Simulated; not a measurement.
System: GdZn, 2 atoms in the cell.

Method: PBE with spin–orbit coupling, plane waves, PAW datasets (earlier set, tuned by hand).

Cutoff 660 eV; k-mesh 6×6×6 Γ-centred; Fermi–Dirac smearing of 0.1 eV; starting moments Gd1 7 μB along [1, 0, 0].

```yaml
crystal:
  lattice:
    - [3.60000, 0.00000, 0.00000]
    - [0.00000, 3.60000, 0.00000]
    - [0.00000, 0.00000, 3.78000]
  atoms:
    - { symbol: Gd, position: [0.00000, 0.00000, 0.00000] }
    - { symbol: Zn, position: [0.50000, 0.50000, 0.50000] }
```
Lattice in Å, positions in fractions of it.

Problem. Would the cell expand or shrink if it were free to relax?

Solution. The pressure is -2.06 GPa, so at these settings the cell is stretched and would shrink.

The stress includes the program's correction for the finite plane-wave basis.

The cell is a model and need not be the structure known for this compound. The k-mesh is modest, so these values aren't fully converged in k. With an open f shell the self-consistent state may not be the lowest one.
